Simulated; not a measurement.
Level of theory: DFT PBE, scalar-relativistic, plane waves, PAW. Cutoff 420 eV, Γ-centred meshes of about 0.25 Å⁻¹ or finer for metals and 0.3 Å⁻¹ for insulators (2π included), Gaussian smearing. No spin polarisation.

These are static total energies at zero pressure.

Two forms of SnW6 were relaxed alike.

A.

Space group P4/nmm:1 (No. 129). a = 3.192 Å, b = 3.192 Å, c = 24.091 Å, α = 90.00°, β = 90.00°, γ = 90.00°
```tsv
atom	site	symmetry	x	y	z
Sn	2c	4mm	0.0000	0.5000	0.9409
W	2c	4mm	0.0000	0.5000	0.1416
W	2c	4mm	0.5000	0.0000	0.2028
W	2c	4mm	0.5000	0.0000	0.3349
W	2c	4mm	0.0000	0.5000	0.4010
W	2c	4mm	0.0000	0.5000	0.5329
W	2c	4mm	0.5000	0.0000	0.7302
```

B.

Space group R-3:H (No. 148). a = 12.023 Å, b = 12.023 Å, c = 2.814 Å, α = 90.00°, β = 90.00°, γ = 120.00°
```tsv
atom	site	symmetry	x	y	z
Sn	3a	-3.	0.0000	0.0000	0.0000
W	18f	1	0.6175	0.5272	0.6704
```

Question: Which is lower in energy, and by how much?

Answer: A is lower, by 185 meV/atom. A has Sn and W ordered on bcc sites, space group P4/nmm (No. 129), 17.5 Å³/atom and no gap on its mesh; B has Sn and W ordered on bcc sites, space group R-3 (No. 148), 16.8 Å³/atom and no gap. Counting all near atoms (those within 1.25 times the shortest distance at each site; a plus sign parts nearer from farther groups; a slash parts the counts of unlike sites), A has Sn 13, W 4+9/8+5/8+6 and B has Sn 8+6, W 8+6. The lower one is the more open, so pressure narrows the difference. Even the lower one lies +0.12 eV/atom against the reference forms of the elements (uncorrected), so neither is stable at this level. In A, Sn is surrounded by 4 W at 3.01 Å, 4 Sn at 3.19 Å, 1 W at 3.46 Å and 4 Sn at 3.63 Å; W on its first site is surrounded by 4 W at 2.70 Å, 4 Sn at 3.01 Å and 5 W at 3.09–3.19 Å; W on its second site is surrounded by 8 W at 2.70–2.78 Å, 5 W at 3.18–3.19 Å and 1 Sn at 3.46 Å; 4 more sites not described. In B, Sn is surrounded by 2 Sn at 2.81 Å, 6 W at 2.84 Å and 6 W at 3.26 Å; around W lie 7 W at 2.72–2.83 Å, 1 Sn at 2.84 Å, 5 W at 3.16–3.28 Å and 1 Sn at 3.26 Å. Both come from trial cells of a structure search.

Spin–orbit coupling, which can matter for W, is left out. Cells relaxed within their symmetry can be saddle points.

Run times: of two of the runs behind this (PBE cell relaxation; inputs of 7 to 14 atoms), the shorter needed 11 min of wall time and the longer 15 min, on one thread of Arm Neoverse V1. Launch command: `dft run input.yaml --threads 1 --pin off --max-ram 2560MiB --backend cpu --events-out ev --progress --plain --runs-dir out`. The hosts were shared, so the times are rough. The program was a development build.
